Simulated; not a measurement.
**Rh, dhcp: geometry optimisation**

Theory: DFT, PBE, plane waves (420 eV) with PAW, scalar-relativistic.

k-point mesh 13×13×4, Fermi-Dirac smearing 0.1 eV, no spin polarisation. Cell and atoms relax.

Starting structure:

```xyz
4
Lattice="2.6892 0.0000 0.0000 -1.3446 2.3289 0.0000 0.0000 0.0000 8.7829" Properties=species:S:1:pos:R:3 pbc="T T T"
Rh    0.0000    0.0000    0.0000
Rh    0.0000    0.0000    4.3915
Rh    0.0000    1.5526    2.1957
Rh    1.3446    0.7763    6.5872
```

Question: The pressure at the start is 6.6 GPa. By how much does the volume change?

Answer: From 13.75 to 14.09 Å³ per atom, 2.5 %. The final cell has a = 2.713 Å, c = 8.847 Å (c/a = 3.261).

Question: How much energy does the relaxation gain?

Answer: 6.9 meV per atom.

Path of the relaxation (the plane waves are chosen anew near the end, which can shift the energy a little):

```csv
step,E − E(final) (meV/atom),V (Å³/atom),P (GPa),max force (eV/Å)
0,6.90,13.752,6.62,0.000
1,5.25,14.393,-5.04,0.000
2,0.25,14.109,-0.27,0.000
3,0.23,14.093,0.01,0.000
4,0.00,14.093,0.01,0.000
```

Timing: the PBE relaxation behind this (4 atoms in its input) took 50 s on one thread of Intel Xeon Platinum 8259CL (Skylake/Cascade Lake). Command: `dft run input.yaml --threads 1 --pin off --max-ram 3584MiB --backend cpu --events-out ev --progress --plain --runs-dir out`. The host was shared, so the time is rough. The program was a development build.
